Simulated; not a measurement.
**TaNO under strain: Quadrupolar parameters**

The cell is an entry of the Crystallography Open Database (COD), relaxed with PBE at fixed cell and then changed (z compressed by 3 %, ions relaxed).

```xyz
12
Lattice="4.9900 0.0000 0.0000 0.0000 5.0500 0.0000 -0.8851 0.0000 4.9704" Properties=species:S:1:pos:R:3 pbc="T T T"
Ta    1.2737    0.2266    1.0664
Ta    3.2737    2.7516    1.4188
Ta    2.8312    4.8234    3.9040
Ta    0.8312    2.2984    3.5516
N     1.7745    3.8186    2.4041
N     2.7730    1.2936    0.0811
N     2.3304    1.2314    2.5663
N     1.3319    3.7564    4.8893
O     0.0291    1.6980    1.6651
O     4.5184    4.2230    0.8201
O     4.0758    3.3520    3.3053
O    -0.4135    0.8270    4.1503
```

Atoms are numbered from 1 in the order listed; like atoms form one site, named after its first atom.

All values are calculated (DFT, PBE, plane waves and PAW, scalar-relativistic, 420 eV cutoff, Γ-centred 6×6×6 k-points, Fermi–Dirac smearing 0.02 eV), not measured.

Conventions: |V_zz| ≥ |V_yy| ≥ |V_xx|, η = (V_xx − V_yy)/V_zz, C_Q = eQV_zz/h.

181Ta: I = 7/2, Q = 3170 mb; N-14: I = 1, Q = 20.44 mb; 17O: I = 5/2, Q = -25.58 mb. Quadrupole moments are those of Pyykkö's year-2017 table.

Question: Give the quadrupolar parameters of the distinct sites.

Answer: 

```csv
site,atoms (order as listed),first shell,V_zz (10²¹ V/m²),η,C_Q (MHz)
Ta,"1, 2, 3, 4","3 O at 2.02–2.14 Å, 4 N at 2.04–2.13 Å",16.05,0.89,1231
N,"5, 6, 7, 8",4 Ta at 2.04–2.13 Å,1.14,0.89,0.564
O,"9, 10, 11, 12",3 Ta at 2.02–2.14 Å,-2.87,0.90,1.77
```

Without spin–orbit coupling the gradients at and beside Ta can be off by some per cent, at some sites by more. With these PAW files V_zz is typically within 2 to 3 % of all-electron values, but misses above 10 % occur on Ta. At this changed cell the PBE pressure is 11 GPa.

The relaxation (6 steps) took 42 s of wall time (2.7 min of CPU time) and 0.86 GiB at its peak, on 4 threads of Arm Neoverse V1 (aarch64; 8 cores open to the job, memory cap 8.0 GiB, no GPU), a shared host with a load of 0.5 a core.
